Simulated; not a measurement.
Geometry optimisation: input, command and trajectory.

```yaml
crystal:
  lattice:
    - [6.38577572, 0.0, 0.0]
    - [0.0, 6.38577572, 0.0]
    - [0.0, 0.0, 6.38577572]
  atoms:
    - { symbol: Cu, position: [0.0050253758, 0.502263304, 0.0040082422] }
    - { symbol: Cu, position: [0.9973885924, 0.0030509182, 0.4982475735] }
    - { symbol: Cu, position: [0.2480512829, 0.744381164, 0.7498945994] }
    - { symbol: Cu, position: [0.749361841, 0.7473475317, 0.7518147649] }
    - { symbol: Ga, position: [0.5027115925, 0.0035186623, 0.5000435477] }
    - { symbol: Ga, position: [0.7475636584, 0.2527715611, 0.2495575282] }
    - { symbol: Ga, position: [0.4978990763, 0.4984469545, 0.5048051111] }
    - { symbol: Ga, position: [0.7526019836, 0.2487872209, 0.751956896] }
    - { symbol: W, position: [0.0033225147, 0.9958188619, 0.9957599083] }
    - { symbol: W, position: [0.2532505931, 0.2526928305, 0.2448506713] }
    - { symbol: W, position: [0.9988735702, 0.5015487556, 0.4953239418] }
    - { symbol: W, position: [0.2543293533, 0.2521534618, 0.7447940136] }
    - { symbol: Au, position: [0.5009909866, 0.0016784012, 0.0002273978] }
    - { symbol: Au, position: [0.5020371607, 0.5001472271, 0.9990505113] }
    - { symbol: Au, position: [0.246408373, 0.7479006823, 0.2551293918] }
    - { symbol: Au, position: [0.753196735, 0.7487632672, 0.252513869] }
  symmetry: { detect: false }
basis:
  ecutwfc: 420
kpoints:
  mp_grid: { grid: [2, 2, 2], shift: [0.5, 0.5, 0.5] }
hamiltonian:
  xc: pbe
scf:
  occupations: { method: gaussian, width: 0.1 }
  lower_state_search: "off"
output:
  forces: true
  stress: true
  eigenvalues: true
relax:
  adjacent_minimum: "off"
  f_tol: 0.04
  max_steps: 50
  cell: { stress_tol: 0.3 }
```

```bash
dft run input.yaml --threads 4 --pin off --max-ram 9216MiB --backend cpu --events-out ev --progress --plain --runs-dir out
```

All numbers below come from an electronic-structure code, DFT PBE, scalar-relativistic, plane waves, PAW.

Of 15 frames 10 are shown, positions in Å and forces in eV/Å; the SCF threshold varies from step to step. Steps run on the plane waves of an earlier cell, with a Pulay correction in the pressure. The basis is chosen afresh for the last frame, the zero of the energies, and can be on the way; energy and pressure step there, also at an unchanged geometry.

```xyz
16
Lattice="6.3858 0.0000 0.0000 0.0000 6.3858 0.0000 0.0000 0.0000 6.3858" Properties=species:S:1:pos:R:3:forces:R:3 pbc="T T T" step=1 free_energy_over_end_meV_per_atom=139.41 pressure_GPa=-6.13
Cu    0.0321    3.2073    0.0256   -0.0580   -0.1090   -0.4810
Cu    6.3691    0.0195    3.1817    0.0020    0.0510    0.3570
Cu    1.5840    4.7535    4.7887   -0.4530    0.1290   -0.2070
Cu    4.7853    4.7724    4.8009    0.2460    0.0500   -0.2520
Ga    3.2102    0.0225    3.1932   -0.4940   -0.3450    0.1990
Ga    4.7738    1.6141    1.5936    0.8720   -0.0880   -0.2640
Ga    3.1795    3.1830    3.2236    0.0450    0.4070    0.2610
Ga    4.8059    1.5887    4.8018    0.8080    0.0120    0.2460
W     0.0212    6.3591    6.3587    1.3330    1.1980   -0.5380
W     1.6172    1.6136    1.5636   -2.1750    0.1950    0.5040
W     6.3786    3.2028    3.1630    1.3290   -1.7830    0.8090
W     1.6241    1.6102    4.7561   -2.2710    0.2950   -0.0690
Au    3.1992    0.0107    0.0015    0.6920   -0.7120   -0.7750
Au    3.2059    3.1938    6.3797    0.5170    0.0030   -0.7400
Au    1.5735    4.7759    1.6292   -0.3450    0.4320    0.5140
Au    4.8097    4.7814    1.6125   -0.0470    0.2660    0.4360
16
Lattice="6.2747 -0.0301 -0.0091 -0.0301 6.2271 -0.0404 -0.0091 -0.0404 6.5038" Properties=species:S:1:pos:R:3:forces:R:3 pbc="T T T" step=3 free_energy_over_end_meV_per_atom=44.11 pressure_GPa=-2.53
Cu   -0.0277    3.2031   -0.0371   -0.0090    0.2610   -0.1200
Cu    6.2272   -0.0196    3.3112   -0.1060   -0.0270    0.2570
Cu    1.4661    4.6111    4.7988   -0.2030    0.1550   -0.0420
Cu    4.7563    4.5960    4.7465    0.1210   -0.0090   -0.1600
Ga    3.0549   -0.0119    3.3225   -0.2390    0.0460   -0.0540
Ga    4.7861    1.4931    1.5406    0.1090   -0.0800   -0.0320
Ga    3.1243    3.0984    3.3095   -0.0620   -0.1170   -0.0390
Ga    4.8059    1.4903    4.9071    0.3250    0.0030    0.0180
W     0.0551    6.1739    6.4046    0.2100   -0.0620   -0.0410
W     1.4126    1.5622    1.5899    0.2300    0.0720   -0.2440
W     6.2958    2.9592    3.2579    0.1720   -0.3260   -0.0740
W     1.4082    1.5553    4.8962   -0.3320   -0.0840    0.2410
Au    3.2658   -0.0869   -0.1759   -0.1050   -0.0340    0.1130
Au    3.2041    3.0441    6.3456   -0.0400    0.0160    0.2900
Au    1.4721    4.7035    1.7127    0.1570    0.0700   -0.1650
Au    4.6892    4.6616    1.7322   -0.2270    0.1170    0.0510
16
Lattice="6.1122 -0.0485 0.0176 -0.0485 6.1321 -0.0349 0.0176 -0.0349 6.6265" Properties=species:S:1:pos:R:3:forces:R:3 pbc="T T T" step=4 free_energy_over_end_meV_per_atom=33.10 pressure_GPa=0.98
Cu   -0.0754    3.2969   -0.0396    0.0750    0.0290    0.2120
Cu    6.0835   -0.0359    3.4634    0.0860    0.1800   -0.2470
Cu    1.3588    4.5665    4.8375    0.0550   -0.0240    0.0310
Cu    4.6808    4.4887    4.7549   -0.1190   -0.1440    0.1120
Ga    2.9157    0.0531    3.4434    0.0210    0.0390   -0.0030
Ga    4.6915    1.4046    1.5556   -0.0310    0.0460    0.1750
Ga    3.0334    2.9753    3.4097   -0.1090   -0.2500    0.0000
Ga    4.7646    1.4695    5.0634   -0.1240    0.0860   -0.0580
W     0.0311    5.9862    6.5607    0.1800    0.2300   -0.3030
W     1.4480    1.5276    1.5100   -0.4690    0.0390    0.2270
W     6.1689    2.8356    3.2813   -0.1070   -0.2850    0.0750
W     1.3319    1.5383    5.1043    0.4570    0.0110   -0.2520
Au    3.2166   -0.1379   -0.2265   -0.1480   -0.1680    0.0510
Au    3.1642    3.0163    6.5097    0.2120    0.1950    0.0250
Au    1.4794    4.6614    1.7658   -0.0710   -0.0380   -0.0230
Au    4.4856    4.6193    1.9016    0.0910    0.0530   -0.0210
16
Lattice="5.8893 -0.0480 0.0196 -0.0480 6.3650 0.0077 0.0196 0.0077 6.6618" Properties=species:S:1:pos:R:3:forces:R:3 pbc="T T T" step=6 free_energy_over_end_meV_per_atom=19.28 pressure_GPa=-0.15
Cu    0.0161    3.4870    0.0179   -0.0150    0.0490    0.0660
Cu    5.8175    0.0798    3.5623    0.0160    0.1650    0.0010
Cu    1.3227    4.7262    4.7867   -0.0220   -0.1650    0.0150
Cu    4.4882    4.6070    4.7943    0.1220   -0.0030    0.0910
Ga    2.8268    0.1171    3.4792    0.1280    0.0640    0.0080
Ga    4.4808    1.4176    1.5154   -0.0140   -0.1280    0.1330
Ga    2.9374    3.0229    3.3385    0.0140   -0.1130   -0.0750
Ga    4.5383    1.6271    5.1957   -0.1420    0.0910   -0.0820
W     0.0726    6.2438    6.5335   -0.0340    0.2450    0.1930
W     1.3631    1.5546    1.4754   -0.0320   -0.1730   -0.0020
W     5.9163    2.8590    3.2845    0.0470    0.0730   -0.0830
W     1.3677    1.6921    5.1671   -0.1610   -0.2530   -0.1100
Au    3.0764   -0.2397   -0.2386    0.0040    0.0010   -0.0550
Au    3.0486    3.2803    6.6610    0.1930    0.0390    0.1050
Au    1.3624    4.9115    1.9059   -0.0170   -0.0820    0.0020
Au    4.3765    4.8540    2.0131   -0.0850    0.1900   -0.2080
16
Lattice="5.5888 -0.0278 0.0097 -0.0278 6.6674 0.0483 0.0097 0.0483 6.6515" Properties=species:S:1:pos:R:3:forces:R:3 pbc="T T T" step=7 free_energy_over_end_meV_per_atom=17.53 pressure_GPa=1.18
Cu    0.1037    3.7298    0.0975   -0.0010   -0.1390    0.1460
Cu    5.4612    0.2387    3.6431    0.0540   -0.2080   -0.1140
Cu    1.2602    4.9052    4.7045    0.0310   -0.3260    0.3210
Cu    4.2911    4.7827    4.7880    0.1070    0.1280    0.0490
Ga    2.7092    0.2006    3.5210   -0.0870    0.0540    0.1050
Ga    4.1998    1.4160    1.4736    0.0170   -0.1530    0.1080
Ga    2.8200    3.1072    3.2189    0.0100    0.1440   -0.0740
Ga    4.2321    1.8527    5.2696   -0.1180    0.1320   -0.1310
W     0.0935    6.5706    6.4929   -0.0340    0.3640    0.2050
W     1.3119    1.5594    1.4158    0.0220   -0.3190   -0.0890
W     5.6062    2.9343    3.2023    0.2780    0.6180   -0.2220
W     1.3267    1.8568    5.2024   -0.2630   -0.1150    0.3010
Au    2.9074   -0.3411   -0.3059   -0.0250    0.3380   -0.2960
Au    2.8939    3.5950    6.7685    0.0390   -0.3010   -0.0380
Au    1.2600    5.2363    2.0478    0.6190   -0.0890   -0.1960
Au    4.1893    5.1999    2.0746   -0.6480   -0.1270   -0.0740
16
Lattice="5.6806 -0.0103 0.0360 -0.0103 6.7054 0.1207 0.0360 0.1207 6.5097" Properties=species:S:1:pos:R:3:forces:R:3 pbc="T T T" step=9 free_energy_over_end_meV_per_atom=4.71 pressure_GPa=0.91
Cu    0.0316    3.6873    0.3209    0.1640    0.0920   -0.0480
Cu    5.5961    0.2832    3.5745    0.0840    0.0080    0.0340
Cu    1.3639    4.8060    4.8076   -0.2840    0.0030   -0.1160
Cu    4.4799    4.8925    4.7971    0.1920   -0.0890   -0.1100
Ga    2.6905    0.2942    3.4937   -0.0750   -0.1270    0.0850
Ga    4.2921    1.4206    1.4826    0.0890   -0.0530    0.0870
Ga    2.8827    3.1753    3.1105    0.0760    0.1300    0.0360
Ga    4.2908    1.9840    5.1263    0.1000    0.0720   -0.0670
W     0.1359    6.6984    6.4118   -0.0810   -0.1140    0.0300
W     1.3661    1.5137    1.3741   -0.0600    0.2910    0.3180
W     5.7442    3.0685    3.1266   -0.1680   -0.0030   -0.0690
W     1.3096    1.9960    5.1678   -0.0110   -0.0490   -0.4010
Au    2.9555   -0.3094   -0.4074    0.0230    0.2980   -0.1100
Au    2.9866    3.6831    6.6603    0.0040   -0.1620    0.2760
Au    1.3591    5.3222    2.0743    0.0010   -0.1510   -0.0720
Au    4.2495    5.3133    2.0775   -0.0540   -0.1470    0.1280
16
Lattice="5.6701 0.0035 0.0149 0.0035 6.7105 0.0902 0.0149 0.0902 6.5706" Properties=species:S:1:pos:R:3:forces:R:3 pbc="T T T" step=10 free_energy_over_end_meV_per_atom=0.68 pressure_GPa=-0.56
Cu    0.0776    3.7079    0.2587    0.0200   -0.0090    0.0390
Cu    5.5860    0.2622    3.5830    0.0380   -0.0090    0.0360
Cu    1.3099    4.8253    4.8009    0.0080   -0.0590    0.0250
Cu    4.4643    4.8796    4.8024   -0.0080   -0.0150    0.0340
Ga    2.6788    0.2538    3.5210   -0.0670   -0.0660   -0.0340
Ga    4.2766    1.4106    1.5097    0.0400   -0.0370   -0.0190
Ga    2.8811    3.1936    3.1484   -0.0170    0.0040    0.0120
Ga    4.2892    1.9781    5.1402    0.0370    0.0400    0.0280
W     0.1264    6.6954    6.4595    0.0490    0.0620   -0.0120
W     1.3573    1.5428    1.4134   -0.0770   -0.0750    0.0290
W     5.7141    3.0806    3.1204    0.0430   -0.0860   -0.0510
W     1.2994    1.9570    5.1617   -0.0580    0.0980   -0.0080
Au    2.9540   -0.2703   -0.4306    0.0500    0.0000   -0.0010
Au    2.9729    3.6293    6.7152   -0.0220    0.0110    0.0030
Au    1.3578    5.2917    2.0364   -0.0540    0.0820   -0.0380
Au    4.2329    5.2942    2.0621    0.0200    0.0600   -0.0430
16
Lattice="5.6652 0.0199 0.0163 0.0199 6.6858 0.1009 0.0163 0.1009 6.5833" Properties=species:S:1:pos:R:3:forces:R:3 pbc="T T T" step=12 free_energy_over_end_meV_per_atom=-0.09 pressure_GPa=-0.03
Cu    0.0892    3.6994    0.2884   -0.0070   -0.0170   -0.0030
Cu    5.5915    0.2705    3.6174   -0.0070    0.0300    0.0000
Cu    1.3213    4.7895    4.8212    0.0240    0.0170   -0.0020
Cu    4.4747    4.8588    4.8321    0.0360   -0.0240   -0.0350
Ga    2.6553    0.2570    3.5319   -0.0210   -0.0310    0.0310
Ga    4.2797    1.4075    1.5078    0.0390   -0.0040    0.0240
Ga    2.8843    3.1879    3.1429    0.0020    0.0200   -0.0080
Ga    4.2927    2.0305    5.1555    0.0090   -0.0230    0.0040
W     0.1676    6.6835    6.4688   -0.0450    0.0150   -0.0400
W     1.3596    1.5253    1.4170   -0.0200   -0.0050    0.0340
W     5.7120    3.0808    3.1116   -0.0110   -0.0230   -0.0270
W     1.2990    1.9870    5.1749    0.0080   -0.0060    0.0080
Au    2.9811   -0.2474   -0.4587   -0.0200    0.0300    0.0100
Au    2.9724    3.6437    6.7558   -0.0220    0.0000    0.0080
Au    1.3532    5.2864    2.0536    0.0250    0.0270   -0.0350
Au    4.2306    5.3146    2.0695    0.0100   -0.0060    0.0310
16
Lattice="5.6666 0.0107 0.0220 0.0107 6.6877 0.1064 0.0220 0.1064 6.5785" Properties=species:S:1:pos:R:3:forces:R:3 pbc="T T T" step=13 free_energy_over_end_meV_per_atom=-0.19 pressure_GPa=-0.02
Cu    0.0812    3.6938    0.2878   -0.0030    0.0100    0.0040
Cu    5.5994    0.2696    3.6178   -0.0130    0.0090    0.0080
Cu    1.3288    4.7987    4.8197   -0.0080   -0.0010    0.0020
Cu    4.4823    4.8532    4.8336   -0.0110    0.0120    0.0180
Ga    2.6463    0.2463    3.5410    0.0100   -0.0090    0.0000
Ga    4.2828    1.3991    1.5210   -0.0120   -0.0040    0.0050
Ga    2.8822    3.1883    3.1429    0.0100   -0.0080   -0.0010
Ga    4.2958    2.0305    5.1606   -0.0080   -0.0110   -0.0110
W     0.1516    6.6933    6.4646    0.0360   -0.0100    0.0010
W     1.3561    1.5216    1.4206    0.0100    0.0280   -0.0090
W     5.7147    3.0758    3.1152    0.0310   -0.0140   -0.0070
W     1.3039    1.9920    5.1733   -0.0510    0.0000    0.0050
Au    2.9748   -0.2494   -0.4493    0.0290   -0.0090   -0.0080
Au    2.9722    3.6467    6.7588    0.0050    0.0060    0.0050
Au    1.3535    5.2912    2.0399   -0.0220   -0.0080    0.0070
Au    4.2315    5.3081    2.0882   -0.0050    0.0090   -0.0180
16
Lattice="5.6643 0.0207 0.0211 0.0207 6.6870 0.1069 0.0211 0.1069 6.5817" Properties=species:S:1:pos:R:3:forces:R:3 pbc="T T T" step=15 free_energy_over_end_meV_per_atom=0.00 pressure_GPa=0.03
Cu    0.0864    3.7003    0.2900    0.0000   -0.0110    0.0020
Cu    5.5896    0.2846    3.6171    0.0090   -0.0020    0.0250
Cu    1.3369    4.7983    4.8209    0.0030    0.0030    0.0020
Cu    4.4911    4.8612    4.8346   -0.0100    0.0060    0.0130
Ga    2.6378    0.2489    3.5449    0.0090   -0.0090    0.0020
Ga    4.2867    1.4019    1.5219   -0.0120    0.0120    0.0010
Ga    2.8891    3.1878    3.1413   -0.0080    0.0050   -0.0020
Ga    4.2878    2.0350    5.1595    0.0290    0.0140   -0.0050
W     0.1707    6.6906    6.4675   -0.0170   -0.0020   -0.0210
W     1.3615    1.5261    1.4173    0.0060    0.0020    0.0050
W     5.7184    3.0833    3.1150   -0.0390   -0.0110   -0.0170
W     1.2985    1.9969    5.1799    0.0390    0.0040    0.0120
Au    2.9851   -0.2411   -0.4495   -0.0200   -0.0090   -0.0170
Au    2.9755    3.6555    6.7619   -0.0040   -0.0050   -0.0040
Au    1.3543    5.2928    2.0488    0.0130   -0.0020   -0.0040
Au    4.2320    5.3160    2.0867    0.0010    0.0040    0.0060
```

It took 2.8 min on 4 threads of Arm Neoverse V1, with other jobs on the host, peak memory 1.1 GiB.

The k mesh is coarse. Spin–orbit coupling is left out, which can shift energies with elements as heavy as these.